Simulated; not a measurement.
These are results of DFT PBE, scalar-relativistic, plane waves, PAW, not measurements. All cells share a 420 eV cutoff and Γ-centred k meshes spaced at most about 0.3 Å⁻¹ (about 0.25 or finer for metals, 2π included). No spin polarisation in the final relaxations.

Temperature and zero-point effects are left out. All come from trial cells, and lower structures may exist.

Question: Which of these relaxed structures of Ge is the lowest in energy?
A.

```xyz
1
Lattice="2.7109 0.0000 0.0000 0.0000 2.7109 0.0000 0.0000 0.0000 2.7109" Properties=species:S:1:pos:R:3 pbc="T T T"
Ge    0.0000    0.0000    0.0000
```

B.

```xyz
4
Lattice="0.0000 3.8060 5.9669 1.9556 0.0000 5.9669 1.9556 3.8060 0.0000" Properties=species:S:1:pos:R:3 pbc="T T T"
Ge    2.9334    5.7091    6.7523
Ge    1.9556    3.8060    3.7689
Ge    1.9556    3.8060    8.1649
Ge    2.9334    5.7091   11.1484
```

C.

```xyz
6
Lattice="2.0318 1.1730 10.0156 -2.0318 1.1730 10.0156 0.0000 -2.3461 10.0156" Properties=species:S:1:pos:R:3 pbc="T T T"
Ge    0.0000    0.0000    7.0872
Ge    0.0000    0.0000   13.7798
Ge    0.0000    0.0000   20.4506
Ge    0.0000    0.0000    9.5962
Ge    0.0000    0.0000   22.9596
Ge    0.0000    0.0000   16.2669
```

D.

```xyz
6
Lattice="6.4124 0.0000 0.0000 -3.2062 5.5533 0.0000 0.0000 0.0000 3.9676" Properties=species:S:1:pos:R:3 pbc="T T T"
Ge    1.9850    3.4381    0.6613
Ge    2.4425    0.0000    1.9838
Ge   -1.2212    2.1152    3.3064
Ge   -1.9850    3.4381    1.3225
Ge    1.2212    2.1152    2.6451
Ge    3.9699    0.0000    0.0000
```

Answer: C. It has space group R-3m (No. 166); the next, D, with space group P6_122 (No. 178), lies 117 meV/atom higher. Counting all near atoms (those within 1.25 times the shortest such distance or 1.15 times the sum of covalent radii), the lowest and the next both have Ge 4.

Cells relaxed within their symmetry can be saddle points. The part of the Crystallography Open Database at hand lists Ge in space groups No. 64, 96, 227; no cell shown has one of them. Some types were kept out of the candidates beforehand, so the set may lack a known form.

Timing: 4 of the runs behind this (PBE cell relaxation) needed 70 s to 5.3 min of wall time each, on one thread of Arm Neoverse V2. Launch command: `dft run input.yaml --threads 1 --pin off --max-ram 2560MiB --backend cpu --events-out ev --progress --plain --runs-dir out`. The hosts were shared with other jobs. The program was a development build.
